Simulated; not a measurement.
Stackings of close-packed layers of TaN (capitals for Ta, lower case for the other element), each relaxed to a stress under 0.05 GPa; energies count from the stacking AcBaCb (R-3m).

Theory: DFT PBE, scalar-relativistic, plane waves, PAW.

Settings: cutoff 420 eV, Γ-centred mesh 12×12×9 on the computed 4-atom cell, Gaussian smearing of 0.10 eV; no spin polarisation.

Start (AbAc):

```
CELL_PARAMETERS angstrom
3.12987 0.00000 0.00000
-1.56494 2.71055 0.00000
0.00000 0.00000 5.07909
ATOMIC_POSITIONS crystal
Ta 0.00000 0.00000 0.00000
N 0.33333 0.66667 0.25000
Ta 0.00000 0.00000 0.50000
N 0.66667 0.33333 0.75000
```

**Question.** Relax it.

**Answer.** The free energy falls by 441 meV/atom. It ends far from its start (an atom moved by over half a bond, or the period changed much).

```
excess energy (meV/atom)                  : -88.6
excess energy on a denser mesh (meV/atom) : -89.6
spacing of like layers (Å)                : 2.957
a (Å)                                     : 2.918
gap on the mesh (eV)                      : 0
denser mesh                               : 21×21×18
```

Relaxed structure:
```
CELL_PARAMETERS angstrom
2.91755 0.00000 0.00000
-1.45877 2.52667 0.00000
0.00000 0.00000 5.91449
ATOMIC_POSITIONS crystal
Ta 0.00000 0.00000 0.00000
N 0.33333 0.66667 0.25000
Ta 0.00000 0.00000 0.50000
N 0.66667 0.33333 0.75000
```

Spin-orbit coupling is left out, which matters for the bands of heavy elements.

Small energy differences in metals hang on the k mesh (about 10 mJ/m² or 1 to 2 meV/atom on the mesh of the relaxation).

The run took 42 s on 1 thread of Arm Neoverse V2 (shared host), peak memory 0.37 GiB.

The reference crystal is a form of TaN, which isn't its usual structure.